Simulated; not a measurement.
LaNbO4 (scheelite structure)

Level of theory: DFT, PBE, scalar-relativistic, no spin polarisation; plane waves to 420 eV with PAW datasets, Γ-centred 6×6×6 mesh, 0.05 eV Gaussian smearing. The datasets are the program's generated set soft_2.

```xyz
12
Lattice="-2.7161 2.7161 5.8700 2.7161 -2.7161 5.8700 2.7161 2.7161 -5.8700" Properties=species:S:1:pos:R:3 pbc="T T T"
Nb    2.7161    0.0000    2.9350
Nb    0.0000    0.0000    5.8700
La    0.0000    2.7161    2.9350
La    0.0000    0.0000    0.0000
O     3.5752   -1.3348    3.9329
O     1.8570    1.3348    3.9329
O     1.3348    0.8591    6.8679
O     1.3813    1.8570    0.9979
O    -0.8591    1.3348    4.8721
O     3.5752    1.3813   -0.9979
O     1.3813   -0.8591    1.9371
O     4.0509    0.8591    1.9371
```

The start was a prototype's sites filled with these elements; the Crystallography Open Database holds the compound in this structure.

The cell is relaxed to zero pressure at this level.

The cell has space group I4_1/a (read at 0.01 Å). In it the stress is 0.00, 0.00, 0.00, 0.00, 0.00, 0.00 GPa and the largest force component 0.000 eV/Å. Each change below starts from this cell, without further relaxation. Stress is in GPa, positive in compression, in the order xx, yy, zz, yz, xz, xy; energies are counted from the cell above.

Question: What happens when atom 5 (O) is moved by 0.02 Å along y?

Answer: The energy changes by 2.7 meV per cell, and the force on it along the shift is -0.273 eV/Å (−F/u = 13.64 eV/Å²). Stress: 0.13, 0.29, 0.13, -0.14, 0.09, -0.11.
| atom | Fx (eV/Å) | Fy | Fz |
| --- | --- | --- | --- |
| Nb1 | -0.101 | 0.206 | -0.145 |
| Nb2 | -0.005 | 0.009 | 0.000 |
| La3 | 0.010 | -0.006 | -0.014 |
| La4 | -0.008 | -0.004 | 0.020 |
| O5 | 0.127 | -0.273 | 0.156 |
| O6 | -0.023 | 0.057 | 0.029 |
| O7 | 0.006 | 0.004 | 0.008 |
| O8 | -0.006 | -0.001 | -0.001 |
| O9 | 0.004 | 0.030 | 0.005 |
| O10 | -0.003 | -0.011 | -0.005 |
| O11 | -0.041 | -0.041 | -0.022 |
| O12 | 0.041 | 0.029 | -0.032 |
In a harmonic crystal the energy would rise by −½F·u = ½ × 13.64 × 0.02² eV = 2.7 meV, which matches.

Question: One atom was moved along a Cartesian axis, and these forces appeared. Which atom, and about how far?
```
atom  Fx (eV/Å)      Fy      Fz
 Nb1      0.070  -0.117   0.158
 Nb2     -0.037  -0.032  -0.032
 La3     -0.017   0.012   0.025
 La4      0.008   0.011  -0.005
  O5     -0.065   0.146  -0.218
  O6      0.013  -0.029  -0.044
  O7      0.001   0.003   0.031
  O8      0.008   0.007   0.032
  O9      0.011   0.005  -0.003
 O10     -0.001   0.005   0.003
 O11      0.032   0.008   0.026
 O12     -0.021  -0.019   0.026
```

Answer: Atom 5 (O) is moved by 0.02 Å along z; the energy changes by 2.2 meV per cell.

Question: A single strain component, atoms carried along, gave the stress -3.42, -3.42, -6.61, 0.00, 0.00, 0.00. Which component, and about how large?

Answer: An engineering strain of 3 % in zz; the energy changes by 109.6 meV per cell.

Question: What stress follows from an engineering strain of 1 % in yz, atoms carried along?

Answer: 0.01, 0.02, 0.01, -0.82, 0.00, 0.00 GPa; the energy changes by 4.6 meV per cell.
| atom | Fx (eV/Å) | Fy | Fz |
| --- | --- | --- | --- |
| Nb1 | -0.263 | 0.136 | -0.002 |
| Nb2 | 0.263 | -0.136 | 0.002 |
| La3 | 0.029 | 0.003 | -0.001 |
| La4 | -0.029 | -0.003 | 0.001 |
| O5 | 0.065 | -0.075 | 0.056 |
| O6 | 0.062 | -0.071 | -0.054 |
| O7 | -0.044 | -0.018 | -0.030 |
| O8 | -0.045 | -0.019 | 0.031 |
| O9 | -0.065 | 0.075 | -0.056 |
| O10 | -0.062 | 0.071 | 0.054 |
| O11 | 0.044 | 0.018 | 0.030 |
| O12 | 0.045 | 0.019 | -0.031 |
The change of the stress over the strain gives a clamped-atom stiffness of about 82 GPa for this component.
In a harmonic crystal the energy would rise by V(½Cε² − σ₀ε), with σ₀ the stress of the unstrained cell, = 4.4 meV, close to the run's value; the rest is anharmonic or numerical.

Question: All atoms and the cell are disturbed at random:
```xyz
12
Lattice="-2.7200 2.6847 5.8913 2.6666 -2.6318 5.8421 2.7497 2.6615 -5.8668" Properties=species:S:1:pos:R:3 pbc="T T T"
Nb    2.7710    0.1678    3.1918
Nb    0.0343    0.2469    5.8958
La    0.0008    2.7221    3.0594
La    0.0856   -0.1198    0.1127
O     3.6263   -1.2018    3.8504
O     1.8657    1.3205    3.4968
O     1.3435    0.8718    6.8636
O     1.3592    1.6740    1.0244
O    -1.1455    1.4576    4.6109
O     3.5007    1.1563   -0.9770
O     1.3254   -0.8522    2.2298
O     4.0739    0.8384    1.7916
```
Give the energy change, the stress and the forces.

Answer: 8666.0 meV per cell; stress 16.32, 24.40, 4.56, 2.08, 0.52, -21.50 GPa. The gap on the mesh goes from 4.16 eV to 1.77 eV.
```tsv
atom	Fx (eV/Å)	Fy	Fz
Nb1	12.584	-13.647	-13.929
Nb2	-4.820	-7.469	-1.275
La3	-0.331	0.652	-2.241
La4	-0.108	3.107	0.944
O5	2.161	-5.023	4.596
O6	-14.110	17.832	8.956
O7	0.622	0.605	-0.027
O8	2.093	3.257	-2.028
O9	1.733	-2.802	2.438
O10	0.207	3.568	2.251
O11	0.875	-0.004	-1.269
O12	-0.907	-0.076	1.585
```

Kohn–Sham gaps of semilocal functionals lie under measured ones, often by a third or more. For elements this heavy, spin–orbit coupling would shift levels and gaps; it isn't included here.

Time and hardware: 6 timed runs behind this (PBE single point; inputs of 12 atoms) took 7 to 52 s of wall time each (median 37 s), on 4 threads of Arm Neoverse V1. Launch command: `dft run input.yaml --threads 4 --pin off --max-ram 8192MiB --backend cpu --events-out ev --progress --plain --runs-dir out`. The hosts were shared, and the program was a development build.
